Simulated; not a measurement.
All numbers below come from DFT PBE, scalar-relativistic, plane waves, PAW. Cutoff 420 eV, Γ-centred meshes of about 0.25 Å⁻¹ or finer for metals and 0.3 Å⁻¹ for insulators (2π included), Gaussian smearing. No spin polarisation.

Relaxed structures of BeCdO₂, with energies over the first row. Coordination counts O atoms around Be and Cd (those within 1.25 times the shortest such distance or 1.15 times the sum of covalent radii; a plus sign parts nearer from farther groups).

| # | form | sites | V (Å³/atom) | coordination | ΔE (meV/atom) |
| --- | --- | --- | --- | --- | --- |
| 1 | P4_12_12 | Be 4a; Cd 4a; O 8b | 11.0 | Be 4, Cd 4 | 0 |
| 2 | P3_121 | Be 3a; Cd 3b; O 6c | 10.6 | Be 4, Cd 4+2 | 29 |

A further structure, relaxed alike:

```
CELL_PARAMETERS angstrom
5.28980 0.00000 0.00000
0.00000 6.46332 0.00000
0.00000 0.00000 5.07097
ATOMIC_POSITIONS crystal
Be 0.43713 0.62503 0.50309
Be 0.93713 0.87497 0.50309
Be 0.56287 0.37498 0.00309
Be 0.06287 0.12502 0.00309
Cd 0.90901 0.37781 0.49673
Cd 0.59099 0.87781 0.99674
Cd 0.40901 0.12219 0.49673
Cd 0.09099 0.62219 0.99674
O 0.12626 0.67150 0.43410
O 0.52859 0.42426 0.32407
O 0.62626 0.82850 0.43410
O 0.02859 0.07574 0.32407
O 0.87374 0.32850 0.93410
O 0.47141 0.57574 0.82407
O 0.37374 0.17150 0.93410
O 0.97141 0.92426 0.82407
```

Q: Place it among the others.

A: It is the lowest, 20 meV/atom below row 1, with space group Pna2_1 (No. 33) and 10.8 Å³/atom. Counting O atoms around Be and Cd, this cell and row 1 both have Be 4, Cd 4. Around Be lie 4 O at 1.66–1.71 Å; around Cd lie 4 O at 2.21–2.25 Å; O on its first site is surrounded by 2 Be at 1.69–1.71 Å and 2 Cd at 2.24–2.25 Å; O on its second site is surrounded by 2 Be at 1.66–1.67 Å and 2 Cd at 2.21–2.23 Å.

With atoms moved at random, row 1, row 2 and the further cell came back. Some candidate types were left out of the draw beforehand, so a known form may be missing.

Cost: 3 of the runs behind this (PBE cell relaxation; inputs of 12 to 16 atoms) needed 2 to 6.9 min of wall time each, on one thread of Intel Xeon at 2.7 GHz. Launch command: `dft run input.yaml --threads 1 --pin off --max-ram 2560MiB --backend cpu --events-out ev --progress --plain --runs-dir out`. The hosts were shared, and the program was a development build.
